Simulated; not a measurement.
# Mg started midway between two neighbours in zincblende AlP, 65 atoms, charge 0

All numbers come from an electronic-structure code (PAW, plane waves, no spin–orbit coupling) at the single k point (¼, ¼, ¼) without its symmetry partners. The atoms were relaxed with PBEsol in a fixed cell; other functionals are single points on those atoms unless said otherwise. The valence top and gap of the host come from its small cell on a dense mesh, with the band extrema sought between the mesh points, lined up by the mean potential, PBEsol gap 1.45 eV, HSE06 gap 2.28 eV, r²SCAN gap 1.92 eV.

Relaxed structure:

```
Al P Mg
1.0
    10.94000    0.00000    0.00000
     0.00000   10.94000    0.00000
     0.00000    0.00000   10.94000
Al P Mg
32 32 1
Direct
  0.00214 0.00242 0.00276
  0.00229 0.00253 0.50200
  0.00227 0.50166 0.00290
  0.99889 0.50103 0.50141
  0.50138 0.00253 0.00291
  0.50081 0.99906 0.50144
  0.50077 0.50102 0.99954
  0.39106 0.39135 0.39166
  0.25203 0.25228 0.00158
  0.24139 0.24154 0.50823
  0.25324 0.75417 0.99966
  0.25065 0.75005 0.50114
  0.75391 0.25349 0.99969
  0.74977 0.25088 0.50111
  0.75172 0.75196 0.00275
  0.75846 0.75870 0.50257
  0.25204 0.00111 0.25266
  0.25321 0.99932 0.75458
  0.24130 0.50793 0.24196
  0.25063 0.50072 0.75042
  0.75397 0.99930 0.25383
  0.75173 0.00238 0.75235
  0.74980 0.50072 0.25126
  0.75836 0.50216 0.75898
  0.00093 0.25228 0.25266
  0.99907 0.25349 0.75455
  0.99904 0.75418 0.25386
  0.00212 0.75196 0.75235
  0.50763 0.24151 0.24202
  0.50047 0.25088 0.75040
  0.50051 0.75005 0.25127
  0.50193 0.75868 0.75907
  0.12744 0.12766 0.12807
  0.12203 0.12226 0.63489
  0.12200 0.63454 0.12262
  0.12515 0.62589 0.62628
  0.63428 0.12225 0.12265
  0.62565 0.12538 0.62627
  0.62566 0.62589 0.12578
  0.65257 0.65287 0.65318
  0.37733 0.37757 0.12848
  0.37295 0.37321 0.62462
  0.37756 0.87750 0.12749
  0.37630 0.87489 0.62702
  0.87729 0.37780 0.12749
  0.87465 0.37655 0.62696
  0.87704 0.87726 0.12705
  0.88105 0.88130 0.62866
  0.37734 0.12792 0.37797
  0.37755 0.12713 0.87791
  0.37294 0.62429 0.37356
  0.37632 0.62659 0.87528
  0.87727 0.12713 0.37818
  0.87702 0.12673 0.87765
  0.87465 0.62660 0.37695
  0.88098 0.62822 0.88160
  0.12781 0.37758 0.37795
  0.12687 0.37780 0.87792
  0.12687 0.87749 0.37819
  0.12644 0.87726 0.87766
  0.62400 0.37320 0.37356
  0.62633 0.37656 0.87528
  0.62640 0.87489 0.37693
  0.62802 0.88128 0.88165
  0.52830 0.52861 0.52892
```

Chemical potentials μ are those of reference phases of the elements at zero temperature by the same functional (the usual solids, diamond for C, grey Sn, and the molecules H2, N2, O2, F2, Cl2, Br2 and S8).

```csv
functional,E(defect) − E(host) − Σ nμ + q·E_VBM (eV),monopole (eV),alignment (eV),formation energy at E_F = VBM (eV),moment (μB),"wall time, shared host"
PBEsol,2.37,0.00,0.00,2.37,0 (no spin),11 s on NVIDIA GB300 (relaxation)
HSE06,3.05,0.00,0.00,3.05,0 (no spin),19 s on NVIDIA GB300
r²SCAN,3.09,0.00,0.00,3.09,0 (no spin),5.2 s on NVIDIA GB300
```

HSE06 one-electron levels near the gap (the ten most localised at most), from the host's valence top:

```csv
level (eV),spin,filling,atoms sharing it,element of the atom with most weight
-0.16,both,2.00,50.3,spread
-0.16,both,2.00,50.3,spread
1.57,both,2.00,15.4,Al
```

r²SCAN one-electron levels near the gap (the ten most localised at most), from the host's valence top:

```
level (eV)  spin  filling  atoms sharing it  element of the atom with most weight
     -0.14  both     2.00              50.0                                spread
     -0.14  both     2.00              50.0                                spread
      1.46  both     2.00              16.7                                    Al
```

All elements are taken at their own reference at once; growth conditions shift these energies, within the limits that competing phases set.

One k point and a cell of this size can leave errors of several tenths of an eV in such numbers.
